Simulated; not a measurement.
**Convergence notes, G0W0 on InGaN2 (ordering on wurtzite)**

InGaN2, ordered on the wurtzite lattice (P3m1) with 4 atoms a cell, relaxed with r2SCAN; one-shot G0W0 without spin-orbit coupling. All values are calculated for a non-magnetic cell, which may be hypothetical.

```xyz
4
Lattice="3.3594 0.0000 0.0000 -1.6797 2.9093 0.0000 0.0000 0.0000 5.5048" Properties=species:S:1:pos:R:3 pbc="T T T"
Ga    0.0000    1.9395    0.0133
In    1.6797    0.9698    2.7539
N     0.0000    1.9395    1.9360
N     1.6797    0.9698    4.9302
```

Gaps are read over the mesh points alone. G0W0 here is at a finite number of bands, screening cutoff and k mesh, not at the basis limit.

| start | potentials | frequency model | mesh | empty bands | screening cutoff (eV) | Kohn-Sham gap (eV) | G0W0 gap (eV) | rough cost |
| --- | --- | --- | --- | --- | --- | --- | --- | --- |
| r2SCAN | PAW | contour deformation | 6×6×2 | 87 | 80 | 0.67 | 0.94 | 70 core-seconds |
| r2SCAN | PAW | contour deformation | 6×6×2 | 202 | 140 | 0.67 | 1.07 | 4 core-minutes |
| r2SCAN | PAW | contour deformation | 6×6×2 | 371 | 210 | 0.67 | 1.09 | 19 core-minutes |
| HSE06 | PAW | contour deformation | 6×6×2 | 202 | 140 | 1.41 | 1.56 | 6 core-minutes |
| r2SCAN | PAW | Godby-Needs pole | 6×6×2 | 202 | 140 | 0.67 | 1.06 | 4 core-minutes |
| r2SCAN | PAW | contour deformation | 6×6×4 | 87 | 80 | 0.67 | 0.99 | 4 core-minutes |
| r2SCAN | norm-conserving | contour deformation | 6×6×2 | 202 | 140 | 0.70 | 1.15 | 9 core-minutes |

The quasiparticle gap on this mesh is 1.09 eV (direct at Γ), against 0.67 eV from r2SCAN: +0.42 eV. Renormalisation factors Z lie between 0.69 and 0.76.

Raising bands and cutoff together moves the gap by +0.13 eV (80 to 140 eV), then +0.02 eV (140 to 210 eV); the last step is small, which bounds nothing strictly. Starting from HSE06 (1.41 eV against r2SCAN's 0.67 eV) gives 1.56 eV, +0.49 eV from G0W0@r2SCAN at the same screening cutoff. The Godby-Needs plasmon pole differs from contour deformation by -0.01 eV. A 6×6×4 mesh in place of 6×6×2 changes the opening over r2SCAN by +0.05 eV (the gap on the mesh by +0.05 eV). Norm-conserving potentials (wave cutoff 1252 eV against 500 eV) shift the quasiparticle gap by +0.08 eV and the r2SCAN gap by +0.03 eV. On these meshes the dielectric constant comes out too large, which adds an error that these runs don't bound. r2SCAN runs take a wave cutoff of 500 eV.

With a shallow d shell on the cation, G0W0 converges slowly in bands and cutoff, so these values are in doubt.

Hardware for the timed runs behind this: 2 threads of Arm Neoverse V1. The hosts were shared, and the program was a development build.
